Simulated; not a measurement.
Level of theory: DFT PBE, scalar-relativistic, plane waves, PAW. All cells share a 420 eV cutoff and Γ-centred k meshes spaced about 0.3 Å⁻¹ or finer (0.25 for metals, 2π included). No spin polarisation.

Temperature and zero-point effects are left out.

Two forms of TaAl5B were relaxed alike.

1.

```
Ta Al B
1.0
     2.97287    0.00000    0.00000
    -1.48644    2.57458    0.00000
     0.00000    0.00000   28.34609
Ta Al B
2 10 2
Direct
  0.00000 0.00000 0.43951
  0.00000 0.00000 0.56049
  0.66667 0.33333 0.27945
  0.00000 0.00000 0.20078
  0.33333 0.66667 0.12049
  0.66667 0.33333 0.04042
  0.33333 0.66667 0.95958
  0.66667 0.33333 0.64003
  0.33333 0.66667 0.35997
  0.00000 0.00000 0.79922
  0.66667 0.33333 0.87951
  0.33333 0.66667 0.72055
  0.33333 0.66667 0.50009
  0.66667 0.33333 0.49991
```

2.

```
Ta Al B
1.0
     1.82043  -18.59813    0.00000
     1.82043   18.59813    0.00000
     0.00000    0.00000    3.05264
Ta Al B
2 10 2
Cartesian
  1.8204 1.2643 0.7632
  1.8204 -1.2643 2.2895
  1.8204 -10.0419 2.2895
  1.8204 10.0419 0.7632
  1.8204 -7.1194 2.2895
  1.8204 -15.7991 2.2895
  1.8204 15.7991 0.7632
  1.8204 -4.1980 2.2895
  1.8204 12.9660 0.7632
  1.8204 4.1980 0.7632
  1.8204 -12.9660 2.2895
  1.8204 7.1194 0.7632
  1.8204 -18.1550 2.2895
  1.8204 18.1550 0.7632
```

Problem. Which would you expect to be lower, and how large is the difference?

Solution. Cell 1 is lower, by 26 meV/atom. Cell 1 has space group P-3m1 (No. 164), 15.5 Å³/atom and no gap on its mesh; cell 2 has space group Cmcm (No. 63), 14.8 Å³/atom and no gap. Counting Al or Ta atoms around B (for each partner element, those within 1.25 times its shortest distance or 1.15 times the sum of covalent radii, where it is the nearest in units of that sum or under 1.3; a plus sign parts groups by distance over the sum of covalent radii), cell 1 has B 6 and cell 2 has B 6+1. Cell 1 holds B–B nets (shortest 1.72 Å); cell 2 holds B–B chains (shortest 1.76 Å). The lower one is the more open, so pressure narrows the difference. In cell 1, Ta has 6 B at 2.42–2.43 Å, 3 Al at 2.83 Å, 6 Ta at 2.97 Å and 1 Ta at 3.43 Å; Al on its first site is surrounded by 12 Al at 2.81–2.97 Å; around B lie 3 B at 1.72 Å and 6 Ta at 2.42–2.43 Å; 4 more sites not described. In cell 2, Ta has 6 B at 2.50–2.51 Å, 5 Al at 2.83–2.93 Å, 4 Ta at 2.95–3.05 Å and 2 Ta at 3.64 Å; Al on its first site has 12 Al at 2.78–3.05 Å; B is surrounded by 2 B at 1.76 Å, 1 Al at 2.36 Å and 6 Ta at 2.50–2.51 Å; 4 more sites not described. Both come from trial cells of a structure search.

The k mesh leaves some 4 meV/atom of noise in the energy of each metallic cell. Spin–orbit coupling, which can matter for Ta, is left out. With atoms moved at random, cell 1 came back. Cell 2 had no clear such test and can be a saddle point.

Wall time of the runs, where recorded: PBE cell relaxation (2 runs, 14 atoms), 85 s to 5 min each on one thread; PBE phonon run, 5.4 min on 3 threads. They ran on Intel Xeon Platinum 8488C (Sapphire Rapids). Launch command of the longest: `dft run input.yaml --threads 3 --pin off --max-ram 7680MiB --backend cpu --events-out ev --progress --plain --runs-dir out`. This isn't a like-for-like benchmark. The hosts were shared, and the program was a development build.
